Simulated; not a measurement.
CuO:

```
Cu O
1.0
     3.17550    0.00000    0.00000
     0.00000    3.17550    0.00000
     0.00000    0.00000    4.64953
Cu O
2 2
Cartesian
  0.0000 0.0000 0.0000
  1.5877 1.5877 0.0000
  1.5877 0.0000 1.2414
  0.0000 1.5877 3.4081
```

The cell was built by a generator and needn't be a form met in nature.

```yaml
Program: an electronic-structure code
Task: relaxation of cell and atoms
Functional: r2SCAN
Potentials_or_basis: built-in PAW
Cutoff: "500 eV (not typed: the program's choice for these potentials)"
k_mesh: 8 × 8 × 6
Occupations: fermi-dirac, width 0.05 eV
Spin: no spin polarisation
```

At the start: volume 11.72 Å³/atom.

Q: How do energy, volume and symmetry change on relaxing?

A: It ends after 17 steps and the volume is 12.16 Å³/atom (+3.7 %); space group P4/mmm (No. 123, to 0.05 Å).

Step by step:
| step | energy change (eV) | largest force (eV/Å) | volume (Å³) |
| --- | --- | --- | --- |
| 1 | 0.0000 | 1.4628 | 46.88 |
| 2 | -0.6978 | 1.2385 | 48.08 |
| 3 | -1.3105 | 1.1057 | 49.63 |
| 4 | -1.7669 | 0.8285 | 50.66 |
| 5 | -2.0613 | 0.8790 | 49.97 |
| 6 | -2.4292 | 1.0282 | 48.59 |
| 7 | -2.8010 | 1.0142 | 47.17 |
| 8 | -3.0299 | 0.5143 | 45.89 |
| 9 | -3.0933 | 0.2522 | 49.07 |
| 10 | -3.1452 | 0.0447 | 49.47 |
| 11 | -3.1503 | 0.0355 | 49.15 |
| 12 | -3.1537 | 0.0093 | 48.42 |
| 13 | -3.1540 | 0.0022 | 48.28 |
| 14 | -3.2102 | 0.0023 | 48.28 |
| 15 | -3.2127 | 0.0005 | 48.58 |
| 16 | -3.2127 | 0.0005 | 48.62 |
| 17 | -3.2130 | 0.0004 | 48.62 |

Final structure:
```yaml
crystal:
  lattice:
    - [3.84258, 0.00000, 0.00000]
    - [0.00000, 3.84258, 0.00000]
    - [0.00000, 0.00000, 3.29313]
  atoms:
    - { symbol: Cu, position: [0.00000, 0.00000, 0.00000] }
    - { symbol: Cu, position: [0.50000, 0.50000, 0.00000] }
    - { symbol: O, position: [0.50000, 0.00000, 0.00017] }
    - { symbol: O, position: [0.00000, 0.50000, 0.99983] }
```

Caveat: the plane-wave basis is chosen anew once the cell has moved, so the energies of steps on either side of that aren't comparable; the run has no spin polarisation; the PAW data sets come from PBE, with cores solved anew for the run's functional, which leaves a small shift of forces and pressure.

Cost: the r2SCAN cell relaxation behind this (4 atoms in its input) took 91 s of wall time on 2 threads of Arm Neoverse V2, with a peak memory of 0.48 GiB. Launch command: `dft run input.yaml --threads 2 --pin off --max-ram 5632MiB --backend cpu --events-out ev --progress --plain --runs-dir out`. The host was shared, and the program was a development build.
